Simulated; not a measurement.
# Rocksalt alloy of LiF and NaF (30 of 32 Li sites exchanged), 64 atoms

PAW, plane waves. PBEsol relaxation of volume and atoms (shape held) at the single k point (¼, ¼, ¼) without its symmetry partners; single points on the relaxed atoms at the Γ point alone, onto which points of the small cell's zone fold. Arrangement: quasirandom. No spin–orbit coupling unless named.

Relaxed structure:

```
F Na Li
1.0
     9.19660    0.00000    0.00000
     0.00000    9.19660    0.00000
     0.00000    0.00000    9.19660
F Na Li
32 30 2
Direct
  0.24858 0.99978 0.00135
  0.24974 0.99992 0.49817
  0.23707 0.49986 0.01291
  0.24795 0.49984 0.48987
  0.75181 0.99980 0.00029
  0.75035 0.99987 0.49966
  0.75985 0.49985 0.00199
  0.75190 0.49988 0.49811
  0.00047 0.26138 0.00026
  0.99975 0.25089 0.49986
  0.00048 0.73742 0.00025
  0.99974 0.74883 0.49991
  0.50009 0.25089 0.99951
  0.50026 0.24981 0.50003
  0.50013 0.74886 0.99950
  0.50029 0.75001 0.50003
  0.00156 0.99980 0.24837
  0.00049 0.99976 0.75160
  0.01353 0.49989 0.23677
  0.00216 0.49988 0.75949
  0.49837 0.99994 0.24951
  0.49987 0.99990 0.75010
  0.49047 0.49989 0.24780
  0.49840 0.49988 0.75154
  0.24969 0.26211 0.24948
  0.25050 0.25094 0.74989
  0.24971 0.73834 0.24953
  0.25052 0.74880 0.74987
  0.75013 0.25096 0.25031
  0.74997 0.24979 0.74974
  0.75017 0.74884 0.25030
  0.74996 0.74999 0.74976
  0.00001 0.99987 0.99978
  0.00002 0.99987 0.50015
  0.00217 0.49984 0.49758
  0.50043 0.99987 0.99977
  0.50005 0.99986 0.49985
  0.49761 0.49986 0.00206
  0.49719 0.49985 0.49699
  0.24831 0.25301 0.00149
  0.25003 0.25245 0.49771
  0.24846 0.74670 0.00172
  0.25002 0.74725 0.49764
  0.75236 0.25249 0.99993
  0.74993 0.24995 0.50006
  0.75221 0.74720 0.99993
  0.74992 0.74975 0.50008
  0.25020 0.99998 0.24996
  0.25017 0.99983 0.74955
  0.24788 0.49988 0.75205
  0.74976 0.99985 0.24996
  0.75016 0.99991 0.74995
  0.75220 0.49988 0.24769
  0.75291 0.49985 0.75273
  0.00175 0.25295 0.24807
  0.00016 0.25250 0.75214
  0.00187 0.74676 0.24821
  0.00010 0.74722 0.75203
  0.49795 0.25254 0.24984
  0.50026 0.24999 0.74972
  0.49782 0.74723 0.24987
  0.50026 0.74977 0.74972
  0.00856 0.50068 0.00841
  0.24138 0.49925 0.24170
```

Q: What are the mean bond lengths by pair (pairs within 1.2 times the sum of covalent radii, less contacts 15 % beyond the pair's median; cation–cation pairs of compounds aside; long ionic contacts are cut short by that bound)?

A: F–Li 2.146 ± 0.046 Å (standard deviation, 8 bonds); F–Na 2.307 ± 0.031 Å (standard deviation, 180 bonds).

Q: What gap lies between the top filled and the lowest empty level in the single points?

A: HSE06 8.57 eV (2.8 min on 7 threads of Neoverse-V2).
